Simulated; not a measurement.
Method: DFT PBE, scalar-relativistic, plane waves, PAW. Settings: cutoff 420 eV, Γ-centred meshes spaced at most about 0.3 Å⁻¹, and about 0.25 Å⁻¹ or finer for metals (2π included), Gaussian smearing. No spin polarisation.

Temperature and zero-point effects are left out.

Question: Which of these relaxed structures of GaAgI₃ is the lowest in energy?
A.

Space group P-31m (No. 162). a = 7.532 Å, b = 7.532 Å, c = 7.796 Å, α = 90.00°, β = 90.00°, γ = 120.00°
```
atom  site  symmetry       x       y       z
  Ga    2d       3.2  0.3333  0.6667  0.5000
  Ag    2e       3.m  0.0000  0.0000  0.6997
   I    6k       ..m  0.3638  0.0000  0.7359
```

B.

Space group P4/mmm (No. 123). a = 4.318 Å, b = 4.318 Å, c = 9.005 Å, α = 90.00°, β = 90.00°, γ = 90.00°
```tsv
atom	site	symmetry	x	y	z
Ga	1b	4/mmm	0.0000	0.0000	0.5000
Ag	1c	4/mmm	0.5000	0.5000	0.0000
I	2h	4mm	0.5000	0.5000	0.3118
I	1a	4/mmm	0.0000	0.0000	0.0000
```

C.

Space group P4mm (No. 99). a = 5.825 Å, b = 5.825 Å, c = 5.793 Å, α = 90.00°, β = 90.00°, γ = 90.00°
```json
{"atom": "Ga", "site": "1a", "symmetry": "4mm", "x": "0.0000", "y": "0.0000", "z": "0.8204"}
{"atom": "Ag", "site": "1b", "symmetry": "4mm", "x": "0.5000", "y": "0.5000", "z": "0.5492"}
{"atom": "I", "site": "1b", "symmetry": "4mm", "x": "0.5000", "y": "0.5000", "z": "0.0489"}
{"atom": "I", "site": "2c", "symmetry": "2mm.", "x": "0.5000", "y": "0.0000", "z": "0.5547"}
```

Answer: A. The next of these, B, lies 91 meV/atom higher. Counting I atoms around Ag and Ga (those within 1.25 times the shortest such distance or 1.15 times the sum of covalent radii; the shortest distance is added where it is long for a bond): A has Ga 6, Ag 3; B has Ga 8 from 3.5 Å, Ag 6; C has Ga 4 from 3.3 Å, Ag 6. All come from invented guesses.

Weakly bound directions are ill-defined at this level, which has no dispersion term (P-31m), and this can change margins and order among such cells. These runs have no spin–orbit coupling, which can matter for I. In P4/mmm, P4mm an odd number of electrons in the primitive cell allows no gap without spin; a larger cell or a magnetic state could open one. A magnetic state wasn't ruled out in cells without spin, among them P4/mmm, P4mm. Cells relaxed within their symmetry can be saddle points. Some structure types and database cells were kept out of the candidates from the start, so a known form may be missing.
